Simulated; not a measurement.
These are results of DFT PBE, scalar-relativistic, plane waves, PAW, not measurements. The screen uses 420 eV, coarse Γ-centred meshes (up to 0.6 Å⁻¹ on the start cell), Gaussian smearing of 0.2 eV, tolerances of 0.08 eV/Å and 0.8 GPa and 16 steps at most, with the symmetry of each start kept. No spin polarisation. Energies are free energies per atom, good to about 0.1 eV/atom between metallic cells, end volumes are rough, and groups of ends are read at 0.1 Å.

Two trial cells of B4PdRu2, not yet relaxed:

Cell 1.

```yaml
crystal:
  lattice:
    - [4.24365, 0.00000, 0.00000]
    - [-2.12183, 3.67511, 0.00000]
    - [0.00000, 0.00000, 5.50649]
  atoms:
    - { symbol: B, position: [0.00000, 0.00000, 0.15483] }
    - { symbol: B, position: [0.00000, 0.00000, 0.84517] }
    - { symbol: B, position: [0.33333, 0.66667, 0.50000] }
    - { symbol: B, position: [0.66667, 0.33333, 0.50000] }
    - { symbol: Ru, position: [0.33333, 0.66667, 0.00000] }
    - { symbol: Ru, position: [0.66667, 0.33333, 0.00000] }
    - { symbol: Pd, position: [0.00000, 0.00000, 0.50000] }
```

Cell 2.

```yaml
crystal:
  lattice:
    - [-1.57000, 1.59000, 6.93500]
    - [1.57000, -1.59000, 6.93500]
    - [1.57000, 1.59000, -6.93500]
  atoms:
    - { symbol: B, position: [0.55600, 0.05600, 0.50000] }
    - { symbol: B, position: [0.44400, 0.94400, 0.50000] }
    - { symbol: B, position: [0.37500, 0.37500, 0.00000] }
    - { symbol: B, position: [0.62500, 0.62500, 0.00000] }
    - { symbol: Ru, position: [0.82000, 0.82000, 0.00000] }
    - { symbol: Ru, position: [0.00000, 0.50000, 0.50000] }
    - { symbol: Pd, position: [0.18000, 0.18000, 0.00000] }
```

Question: Compare their energies before and after the relaxation.

Answer: As given, cell 2 is lower by 1.14 eV/atom. Relaxed, cell 2 is lower by 1.06 eV/atom, so the order holds. Cell 1 goes from P6/mmm at 12.3 Å³/atom to P6/mmm at 11.6 Å³/atom and gains 0.21 eV/atom. Cell 2 goes from Imm2 at 9.9 Å³/atom to Imm2 at 9.5 Å³/atom and gains 0.14 eV/atom. The closest pair in cell 1 goes from B–B at 1.71 Å to B–B at 1.62 Å. The closest pair in cell 2 goes from B–B at 1.55 Å to B–B at 1.74 Å. At the end: counting B atoms around Pd and Ru (those within 1.25 times the shortest such distance or 1.15 times the sum of covalent radii; a plus sign parts nearer from farther groups; a slash parts the counts of unlike sites), cell 1 has Ru 6+2, Pd 8 and cell 2 has Ru 7/12, Pd 7. Cell 1 holds B–B pairs (shortest 1.62 Å); cell 2 holds B–B chains (shortest 1.74 Å).

Of two of the runs behind this (PBE cell relaxation; inputs of 7 atoms), the shorter took 13 s of wall time and the longer 97 s, on one thread of Intel Xeon Platinum 8375C (Ice Lake). Launch command: `dft run input.yaml --threads 1 --pin off --max-ram 2560MiB --backend cpu --events-out ev --progress --plain --runs-dir out`. The hosts were shared with other jobs. The program was a development build.
